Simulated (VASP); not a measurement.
# PbSe (Fm-3m) in VASP: single point with LDA

Aim: the single point of PbSe with LDA.

All numbers are computed with VASP 6.6.1; they aren't measurements. Logs are shortened: lines on timing, memory, paths and dates and some standing lists are left out, and cuts for length are marked.

**The experiment to reproduce.**

A printed reference work, monograph reports, for a bulk crystal of PbSe at 4.2 K: band gap 0.15 eV (direct).

The runs below are set against these values where they give the same quantity.

### Step 1. The cell of the first run

It takes space group Fm-3m (No. 225, cubic). The conventional cell has a = 6.043 Å, b = 6.043 Å, c = 6.043 Å, α = 90.00°, β = 90.00°, γ = 90.00°. Within 4.0 Å of Pb (site symmetry m-3m) lie 6 Se at 3.02 Å. Se (site symmetry m-3m) has 6 Pb at 3.02 Å within 4.0 Å.

### Step 2. Single point, LDA

INCAR reads:

```
PREC = Accurate
ENCUT = 500
EDIFF = 1E-6
ISMEAR = 0
SIGMA = 0.01
LREAL = False
LASPH = True
NELM = 120
ALGO = Normal
ISIF = 2
LWAVE = False
LCHARG = False
NBANDS = 17
GGA_COMPAT = False
```

KPOINTS reads:

```
regular mesh
0
Gamma
  10 10 10
```

POSCAR reads:

```
PbSe
1.0
    0.0000000000      3.0214650850      3.0214650850
    3.0214650850      0.0000000000      3.0214650850
    3.0214650850      3.0214650850      0.0000000000
Pb Se
1 1
Direct
    0.0000000000      0.0000000000      0.0000000000
    0.5000000000      0.5000000000      0.5000000000
```

Potentials or basis: VASP PAW LDA potentials, release 64 (Pb_d, Se).

Launch:

```
$ cat potpaw_LDA.64/Pb_d/POTCAR potpaw_LDA.64/Se/POTCAR > POTCAR
$ mpirun -np 1 vasp_std > vasp.out
```

OUTCAR:

```text
PREC = Accurate
   ENCUT = 500
   EDIFF = 1E-6
   ISMEAR = 0
   LREAL = False
   LASPH = True
   NELM = 120
   ISIF = 2

 ion  position               nearest neighbor table
   1  0.000  0.000  0.000-   2 3.02   2 3.02   2 3.02   2 3.02   2 3.02   2 3.02
   2  0.500  0.500  0.500-   1 3.02   1 3.02   1 3.02   1 3.02   1 3.02   1 3.02

  LATTYP: Found a face centered cubic cell.
 ALAT       =     6.0429301700

  Lattice vectors:

 A1 = (   0.0000000000,   3.0214650850,   3.0214650850)
 A2 = (   3.0214650850,   0.0000000000,   3.0214650850)
 A3 = (   3.0214650850,   3.0214650850,   0.0000000000)

Analysis of symmetry for initial positions (statically):
=====================================================================
 Subroutine PRICEL returns:
 Original cell was already a primitive cell.

 Routine SETGRP: Setting up the symmetry group for a
 face centered cubic supercell.

 Subroutine GETGRP returns: Found 48 space group operations
 (whereof 48 operations were pure point group operations)
 out of a pool of 48 trial point group operations.

The static configuration has the point symmetry O_h .

Analysis of symmetry for dynamics (positions and initial velocities):
=====================================================================
 Subroutine PRICEL returns:
 Original cell was already a primitive cell.

 Routine SETGRP: Setting up the symmetry group for a
 face centered cubic supercell.

 Subroutine GETGRP returns: Found 48 space group operations
 (whereof 48 operations were pure point group operations)
 out of a pool of 48 trial point group operations.

The dynamic configuration has the point symmetry O_h .

 Subroutine INISYM returns: Found 48 space group operations
 (whereof 48 operations are pure point group operations),
 and found     1 'primitive' translations

----------------------------------------------------------------------------------------

                                     Primitive cell

  volume of cell :      55.1674

  direct lattice vectors                    reciprocal lattice vectors
     0.000000000  3.021465085  3.021465085    -0.165482634  0.165482634  0.165482634
     3.021465085  0.000000000  3.021465085     0.165482634 -0.165482634  0.165482634
     3.021465085  3.021465085  0.000000000     0.165482634  0.165482634 -0.165482634

  length of vectors
     4.272996901  4.272996901  4.272996901     0.286624329  0.286624329  0.286624329

  position of ions in fractional coordinates (direct lattice)
     0.000000000  0.000000000  0.000000000
     0.500000000  0.500000000  0.500000000

  ion indices of the primitive-cell ions
   primitive index   ion index
                 1           1
                 2           2

----------------------------------------------------------------------------------------

 KPOINTS: regular mesh

Automatic generation of k-mesh.
 Grid dimensions read from file:
 generate k-points for:   10   10   10

 Generating k-lattice:

  Cartesian coordinates                     Fractional coordinates (reciprocal lattice)
    -0.016548263  0.016548263  0.016548263     0.100000000  0.000000000  0.000000000
     0.016548263 -0.016548263  0.016548263     0.000000000  0.100000000  0.000000000
     0.016548263  0.016548263 -0.016548263     0.000000000  0.000000000  0.100000000

  Length of vectors
     0.028662433  0.028662433  0.028662433

  Shift w.r.t. Gamma in fractional coordinates (k-lattice)
     0.000000000  0.000000000  0.000000000

 Subroutine IBZKPT returns following result:
 ===========================================

 Found     47 irreducible k-points:

 Following reciprocal coordinates:
            Coordinates               Weight
  0.000000  0.000000  0.000000      1.000000
  0.100000  0.000000  0.000000      8.000000
  0.200000  0.000000  0.000000      8.000000
  0.300000  0.000000  0.000000      8.000000
  0.400000  0.000000  0.000000      8.000000
  0.500000  0.000000  0.000000      4.000000
[... 16 lines left out ...]
  0.300000  0.300000  0.000000      6.000000
  0.400000  0.300000  0.000000     24.000000
 [... further k-points ...]
   k-points           NKPTS =     47   k-points in BZ     NKDIM =     47   number of bands    NBANDS=     17
   number of dos      NEDOS =    301   number of ions     NIONS =      2
   total plane-waves  NPLWV =  32768
   dimension x,y,z NGX =    32 NGY =   32 NGZ =   32
   dimension x,y,z NGXF=    64 NGYF=   64 NGZF=   64
   ions per type =               1   1
   NGX,Y,Z   is equivalent  to a cutoff of  12.45, 12.45, 12.45 a.u.
   NGXF,Y,Z  is equivalent  to a cutoff of  24.90, 24.90, 24.90 a.u.
 SYSTEM =  unknown system
   PREC   = accura    normal or accurate (medium, high low for compatibility)
   ISTART =      0    job   : 0-new  1-cont  2-samecut
   ICHARG =      2    charge: 1-file 2-atom 10-const
   ISPIN  =      1    spin polarized calculation?
   LNONCOLLINEAR =      F non collinear calculations
   LSORBIT =      F    spin-orbit coupling
   LASPH  =      T    aspherical Exc in radial PAW
   ENCUT  =  500.0 eV  36.75 Ry    6.06 a.u.   7.79  7.79  7.79*2*pi/ulx,y,z
   NELM   =    120;   NELMIN=  2; NELMDL= -5     # of ELM steps
   EDIFF  = 0.1E-05   stopping-criterion for ELM
   LREAL  =      F    real-space projection
   EDIFFG = 0.1E-04   stopping-criterion for IOM
   NSW    =      0    number of steps for IOM
   IBRION =     -1    ionic relax: 0-MD 1-quasi-New 2-CG
   NFREE  =      0    steps in history (QN), initial steepest desc. (CG)
   ISIF   =      2    stress and relaxation
   ISYM   =      2    0-nonsym 1-usesym 2-fastsym
   POTIM  = 0.5000    time-step for ionic-motion
   TEBEG  =    0.0;   TEEND  =   0.0 temperature during run
   PSTRESS=    0.0 pullay stress
   NELECT =      20.0000    total number of electrons
   NUPDOWN=      -1.0000    fix difference up-down
   EMIN   =  10.00;   EMAX   =-10.00  energy-range for DOS
   EFERMI =   0.00;   METHOD = LEGACY
   ISMEAR =     0;   SIGMA  =   0.01  broadening in eV -4-tet -1-fermi 0-gaus
   EFERMI_NEDOS =   21; number of points for ismear=-14 and -15
   IALGO  =     38    algorithm
   IMIX   =      4    mixing-type and parameters
     AMIX     =   0.40;   BMIX     =  1.00
     AMIX_MAG =   1.60;   BMIX_MAG =  1.00
  volume/ion in A,a.u.               =      27.58       186.14
  Fermi-wavevector in a.u.,A,eV,Ry     =   1.167322  2.205918 18.539844  1.362640
  Thomas-Fermi vector in A             =   2.303823
   LORBIT       =      0    0 simple, 1 ext, 2 COOP (PROOUT), +10 PAW based schemes
   GGA     = CA    functional components
   LHFCALC =     F    Hartree Fock is set to
   AEXX    =    0.0000 exact exchange contribution
   IVDW    =     0    specifies the selected vdW correction
   LEPSILON=     F    determine dielectric tensor
   LRPA    =     F    only Hartree local field effects (RPA)
 non-spin polarized calculation
 Gauss-broadening in eV      SIGMA  =   0.01
  energy-cutoff  :      500.00
  volume of cell :       55.17
 maximum number of plane-waves:      1422
   NGX = 15   NGY = 15   NGZ = 15

 number of electron      20.0000005 magnetization

 Free energy of the ion-electron system (eV)
  ---------------------------------------------------
  ext. energy  EPLUGINS =         0.00000000
  ---------------------------------------------------
  free energy    TOTEN  =        -9.45704290 eV

  energy without entropy =       -9.45703654  energy(sigma->0) =       -9.45703972

 E-fermi :   5.4564     XC(G=0): -10.0196

 val. band max:        5.4423778548   @ k =   0.5000   0.0000   0.0000
 cond. band min:       5.4703686573   @ k =   0.5000   0.0000   0.0000
 fundamental gap:      0.0279908024
 Fermi energy:         5.4563732563

 k-point     1 :       0.0000    0.0000    0.0000
  band No.  band energies     occupation
      1     -11.4485      2.00000
      2     -11.4485      2.00000
      3     -11.4445      2.00000
      4     -11.4445      2.00000
      5     -11.4445      2.00000
      6      -8.5453      2.00000
[... 9 lines left out ...]
     16      11.7971      0.00000
     17      13.3044      0.00000

 k-point     2 :       0.1000    0.0000    0.0000
  band No.  band energies     occupation
      1     -11.4509      2.00000
      2     -11.4509      2.00000
      3     -11.4441      2.00000
      4     -11.4412      2.00000
      5     -11.4412      2.00000
      6      -8.4632      2.00000
[... 9 lines left out ...]
     16      12.0351      0.00000
     17      14.2143      0.00000

 k-point     3 :       0.2000    0.0000    0.0000
  band No.  band energies     occupation
      1     -11.4582      2.00000
      2     -11.4582      2.00000
      3     -11.4432      2.00000
      4     -11.4315      2.00000
      5     -11.4315      2.00000
      6      -8.2284      2.00000
[... 9 lines left out ...]
     16      12.6274      0.00000
     17      15.8009      0.00000

 k-point     4 :       0.3000    0.0000    0.0000
  band No.  band energies     occupation
      1     -11.4673      2.00000
      2     -11.4673      2.00000
      3     -11.4425      2.00000
      4     -11.4193      2.00000
      5     -11.4193      2.00000
      6      -7.8840      2.00000
[... 9 lines left out ...]
     16      13.5237      0.00000
     17      17.2755      0.00000

 k-point     5 :       0.4000    0.0000    0.0000
  band No.  band energies     occupation
      1     -11.4748      2.00000
      2     -11.4748      2.00000
      3     -11.4421      2.00000
      4     -11.4095      2.00000
      5     -11.4095      2.00000
      6      -7.5346      2.00000
[... 9 lines left out ...]
     16      14.6614      0.00000
     17      16.5995      0.00000

 k-point     6 :       0.5000    0.0000    0.0000
  band No.  band energies     occupation
      1     -11.4776      2.00000
      2     -11.4776      2.00000
      3     -11.4420      2.00000
      4     -11.4056      2.00000
      5     -11.4056      2.00000
      6      -7.3736      2.00000
[... 9 lines left out ...]
     16      15.5255      0.00000
     17      15.5829      0.00000

 k-point     7 :       0.1000    0.1000    0.0000
  band No.  band energies     occupation
      1     -11.4562      2.00000
      2     -11.4466      2.00000
      3     -11.4463      2.00000
      4     -11.4396      2.00000
      5     -11.4396      2.00000
      6      -8.4347      2.00000
[... 9 lines left out ...]
     16      12.5099      0.00000
     17      14.2010      0.00000

 k-point     8 :       0.2000    0.1000    0.0000
  band No.  band energies     occupation
      1     -11.4665      2.00000
      2     -11.4490      2.00000
      3     -11.4470      2.00000
      4     -11.4335      2.00000
      5     -11.4303      2.00000
      6      -8.2478      2.00000
[... 9 lines left out ...]
     16      13.1732      0.00000
     17      15.0575      0.00000
[... 203 lines left out ...]
      1     -11.5206      2.00000
      2     -11.4583      2.00000
      3     -11.4409      2.00000
      4     -11.4147      2.00000
      5     -11.4021      2.00000
      6      -7.2364      2.00000
[... 9 lines left out ...]
     16      15.8724      0.00000
     17      16.3618      0.00000

 k-point    20 :      -0.4000    0.2000    0.0000
  band No.  band energies     occupation
      1     -11.5116      2.00000
      2     -11.4647      2.00000
      3     -11.4338      2.00000
      4     -11.4171      2.00000
      5     -11.4061      2.00000
      6      -7.1965      2.00000
[... 9 lines left out ...]
     16      14.6131      0.00000
     17      17.0798      0.00000

 k-point    21 :      -0.3000    0.2000    0.0000
  band No.  band energies     occupation
      1     -11.4948      2.00000
      2     -11.4677      2.00000
      3     -11.4337      2.00000
      4     -11.4178      2.00000
      5     -11.4152      2.00000
      6      -7.4199      2.00000
[... 9 lines left out ...]
     16      14.9949      0.00000
     17      16.2379      0.00000

 k-point    22 :      -0.2000    0.2000    0.0000
  band No.  band energies     occupation
      1     -11.4761      2.00000
      2     -11.4670      2.00000
      3     -11.4388      2.00000
      4     -11.4248      2.00000
      5     -11.4181      2.00000
      6      -7.7558      2.00000
[... 9 lines left out ...]
     16      14.9626      0.00000
     17      15.5888      0.00000

 k-point    23 :       0.3000    0.3000    0.0000
  band No.  band energies     occupation
      1     -11.5368      2.00000
      2     -11.4590      2.00000
      3     -11.4336      2.00000
      4     -11.4101      2.00000
      5     -11.4101      2.00000
      6      -7.6230      2.00000
[... 9 lines left out ...]
     16      15.4759      0.00000
     17      15.9622      0.00000

 k-point    24 :       0.4000    0.3000    0.0000
  band No.  band energies     occupation
      1     -11.5582      2.00000
      2     -11.4590      2.00000
      3     -11.4350      2.00000
      4     -11.4045      2.00000
      5     -11.4017      2.00000
      6      -7.3439      2.00000
[... 9 lines left out ...]
     16      16.1810      0.00000
     17      16.9064      0.00000

 [... further k-points ...]

------------------------ aborting loop because EDIFF is reached ----------------------------------------

  FORCE on cell =-STRESS in cart. coord.  units (eV):
  Direction    XX          YY          ZZ          XY          YZ          ZX
  --------------------------------------------------------------------------------------
  -------------------------------------------------------------------------------------
  Total        0.0313939      0.0313939      0.0313939      0.0000000      0.0000000     -0.0000000
  in kB        0.9117435      0.9117435      0.9117435      0.0000000      0.0000000     -0.0000000
  external PRESSURE =       0.9117435 kB  Pullay stress =       0.0000000 kB

 VOLUME and BASIS-vectors are now :
 -----------------------------------------------------------------------------
  energy-cutoff  :      500.00
  volume of cell :       55.17
      direct lattice vectors                 reciprocal lattice vectors
     0.000000000  3.021465085  3.021465085    -0.165482634  0.165482634  0.165482634
     3.021465085  0.000000000  3.021465085     0.165482634 -0.165482634  0.165482634
     3.021465085  3.021465085  0.000000000     0.165482634  0.165482634 -0.165482634

 POSITION                                       TOTAL-FORCE (eV/Angst)
 -----------------------------------------------------------------------------------
      0.00000      0.00000      0.00000        -0.000000     -0.000000      0.000000
      3.02147      3.02147      3.02147         0.000000      0.000000     -0.000000
 -----------------------------------------------------------------------------------
    total drift:                                0.000000     -0.000000     -0.000000

  FREE ENERGIE OF THE ION-ELECTRON SYSTEM (eV)
  ---------------------------------------------------
  free  energy   TOTEN  =        -9.4570429025 eV

  energy  without entropy=       -9.4570365367  energy(sigma->0) =       -9.45703972
```

Wall time 20 s (1 thread of Intel Xeon 8481C, shared host); peak memory 0.18 GiB.

What came out:

* Free energy: -9.4570 eV
* Pressure: 0.1 GPa
* Band gap on the k mesh: 0.03 eV

Caveat: spin-orbit coupling is left out, which moves the levels of the heavy elements.

### Step 3. How close it comes

Step 2. A measured gap of PbSe is 0.15 eV (direct; 4.2 K; a printed reference work, monograph); the calculated 0.03 eV misses it by -0.12 eV. 2 values of this kind are on record (0.15 to 0.28 eV); this one was drawn at random. Spin-orbit coupling on Pb, Se is left out. The value is that of LDA on a finite k mesh, which can miss the band edges, without temperature or zero-point motion. Semilocal functionals fall short of measured gaps as a rule.
